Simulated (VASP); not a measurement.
Set up this calculation in VASP 6.6.1, as the native input.

* Task: relaxation of the atoms
* Functional: PBE
* Dispersion: D3(BJ)
* Potentials or basis: VASP PAW PBE potentials, release 64 (C, H)
* Cutoff: 520 eV
* k mesh: 1 × 1 × 1
* Occupations: gaussian, width 0.01 eV
* Spin: no spin polarisation
* Dipole correction: no
* Further INCAR settings: LREAL = Auto; ALGO = Normal; EDIFF = 1e-06; IBRION = 2; EDIFFG = -0.005; NSW = 100

The structure of C10H8 lies in POSCAR:

```
H4C5
1.0
   16.8074475270      0.0000000000      0.0000000000
    0.0000000000     15.5200000000      0.0000000000
    0.0000000000      0.0000000000     11.0000000000
C H
10 8
Direct
    0.4999854870      0.5457474227      0.5000000000
    0.4268181562      0.5914948454      0.5000000000
    0.3536508254      0.5457474227      0.5000000000
    0.3536508254      0.4542525773      0.5000000000
    0.4268181562      0.4085051546      0.5000000000
    0.4999854870      0.4542525773      0.5000000000
    0.6463491746      0.5457474227      0.5000000000
    0.5731818438      0.5914948454      0.5000000000
    0.5731818438      0.4085051546      0.5000000000
    0.6463491746      0.4542525773      0.5000000000
    0.4268181562      0.6617268041      0.5000000000
    0.2974871700      0.5808634021      0.5000000000
    0.2974871700      0.4191365979      0.5000000000
    0.4268181562      0.3382731959      0.5000000000
    0.7025128300      0.5808634021      0.5000000000
    0.5732041244      0.6617268000      0.5000000000
    0.5732041244      0.3382732000      0.5000000000
    0.7025128300      0.4191365979      0.5000000000
```

The input as run:

INCAR

```
SYSTEM = H4C5
PREC = Accurate ; ENCUT = 520
EDIFF = 1E-6 ; ISMEAR = 0
SIGMA = 0.01 ; LREAL = Auto
LASPH = .TRUE. ; NELM = 100
ALGO = Normal ; ISIF = 2
LWAVE = .FALSE. ; LCHARG = .FALSE.
GGA = PE ; IVDW = 12
IBRION = 2 ; NSW = 100
EDIFFG = -0.005
```

KPOINTS

```
Automatic mesh
0
G
  1 1 1
  0 0 0
```

Potentials or basis: VASP PAW PBE potentials, release 64 (C, H).

Run with:

```bash
$ cat potpaw_PBE.64/C/POTCAR potpaw_PBE.64/H/POTCAR > POTCAR
$ mpirun -np 1 vasp_gam > vasp.out
```

It gave:

```json
{
  "Energy gained by relaxing": "8.6 meV/atom",
  "Ionic steps": "18",
  "Largest force after relaxing": "0.005 eV/Å",
  "Gap between the frontier levels": "3.38 eV",
  "Dispersion energy per atom": "-0.032 eV"
}
```

Wall time 22 min on 1 thread of Intel(R) Xeon(R) 6975P-C (Granite Rapids), on a shared host, peak memory 1.9 GiB.
